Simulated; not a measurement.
Mg started in the widest void in zincblende BN, 65 atoms, charge 0

All numbers come from an electronic-structure code (PAW, plane waves, no spin–orbit coupling) at the single k point (¼, ¼, ¼) without its symmetry partners. The atoms were relaxed with PBEsol in a fixed cell; other functionals are single points on those atoms unless said otherwise. The valence top and gap of the host come from its small cell on a dense mesh, with the band extrema sought between the mesh points, lined up by the mean potential, PBEsol gap 4.30 eV, HSE06 gap 5.80 eV.

Cell: a = 7.212 Å, b = 7.212 Å, c = 7.212 Å, α = 90.00°, β = 90.00°, γ = 90.00°.

Nearest atoms after relaxation, from the placed atom (for vacancies from the middle of the vacant sites): N at 1.76 Å, B at 1.84 Å, N at 1.85 Å, N at 1.85 Å, B at 1.88 Å, B at 1.93 Å, B at 1.93 Å, N at 1.97 Å.

Chemical potentials μ are those of reference phases of the elements at zero temperature by the same functional (the usual solids, diamond for C, grey Sn, and the molecules H2, N2, O2, F2, Cl2, Br2 and S8).

```tsv
functional	E(defect) − E(host) − Σ nμ + q·E_VBM (eV)	monopole (eV)	alignment (eV)	formation energy at E_F = VBM (eV)	moment (μB)	wall time, shared host
PBEsol	15.24	0.00	0.00	15.24	0 (no spin)	65 s on 7 threads of Neoverse-V2 (relaxation)
HSE06	15.85	0.00	0.00	15.85	0 (no spin)	52 s on 7 threads of Neoverse-V2
```

HSE06 one-electron levels near the gap (the ten most localised at most), from the host's valence top:

```csv
level (eV),spin,filling,atoms sharing it,element of the atom with most weight
-0.24,both,2.00,36.3,spread
0.30,both,2.00,10.0,N
3.48,both,2.00,8.7,B
```

All elements are taken at their own reference at once; growth conditions shift these energies, within the limits that competing phases set.

One k point and a cell of this size can leave errors of several tenths of an eV in such numbers.
